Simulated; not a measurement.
## Which arrangement of a defect in cubic perovskite LaGaO3 is lowest?

Calculated with an electronic-structure code (density functional theory, PAW, plane waves); no spin–orbit coupling unless a column names it. Supercell La8AlGa8O24, charge +2, a = 7.729 Å, b = 7.729 Å, c = 7.729 Å, α = 90.00°, β = 90.00°, γ = 90.00°, the single k point (¼, ¼, ¼). All starts hold the same atoms, so total energies compare directly. Each was relaxed with PBEsol in a fixed cell; other functionals are single points on PBEsol atoms.

Starts (places in fractions of the cell):
- start 1: Al started on a Ga site and Ga started in the widest void, 2.73 Å apart at the start at (0.250, 0.250, 0.250; 0.000, 0.250, 0.000)
- start 2: an added Al started as a split pair with a Ga atom at (0.250, 0.250, 0.250)
- start 3: Al started in the widest void at (0.250, 0.500, 0.500)
- start 4: Al started on an O site and O started in the widest void, 1.93 Å apart at the start at (0.250, 0.250, 0.500; 0.000, 0.250, 0.500)
- start 5: Al started at a second open point at (0.500, 0.750, 0.500)
- start 6: Al started midway between two neighbours at (0.375, 0.375, 0.500)

Which start is likely to end lowest, and by about how much?

PBEsol: start 1, by 0.27 eV over the next; r²SCAN: start 1, by 0.22 eV over the next.

| start | PBEsol energy above the lowest (eV) | r²SCAN energy above the lowest (eV) | moment (μB, PBEsol) | nearest atoms at the end (Å) |
| --- | --- | --- | --- | --- |
| start 1 | 0.00 | 0.00 | 1.0 | O 1.82, O 1.85, O 1.88, O 1.96 |
| start 2 | 0.27 | 0.22 | 1.0 | O 1.79, O 1.79, O 1.82, O 2.02 |
| start 3 | 1.42 | 1.17 | 1.0 | O 1.81, O 1.81, O 1.82, O 1.82 |
| start 4 | 0.74 | 0.67 | 1.0 | O 1.72, O 1.87, O 1.87, O 2.00 |
| start 5 | 0.74 | 0.67 | 1.0 | O 1.72, O 1.87, O 1.87, O 2.00 |
| start 6 | 0.92 | 0.81 | 1.0 | O 1.72, O 1.88, O 1.88, O 1.99 |

The functionals agree on the lowest. By r²SCAN the Boltzmann weight of the second against the lowest is about 0.08 at 1000 K, before site counts and vibrations. In start 4 an atom moved over 1.2 Å, so the end is another structure than the start's name says.

Nearest atoms count from the first placed atom, else from the first vacant site. Each end is a point of small forces, not tested as a minimum, and a lower structure may exist that no start reached. The ideal cubic host may itself distort, and open points of one kind can be equal by symmetry.

Timing: 12 timed runs behind this (inputs of 41 atoms) needed 41 s to 3.7 min of wall time each (median 88 s), on 7 threads of Arm Neoverse V2. For example: r2SCAN single point (6 runs), 41 to 57 s each; PBEsol relaxation (5 runs), 2 to 3.7 min each. Launch command: `dft run in.yaml --threads 7 --pin off --max-ram 13300MiB --runs-dir r --events-out ev --progress --plain`. The times give a sense of scale, and aren't a controlled comparison. The machines were shared with other jobs. The program was a development build.
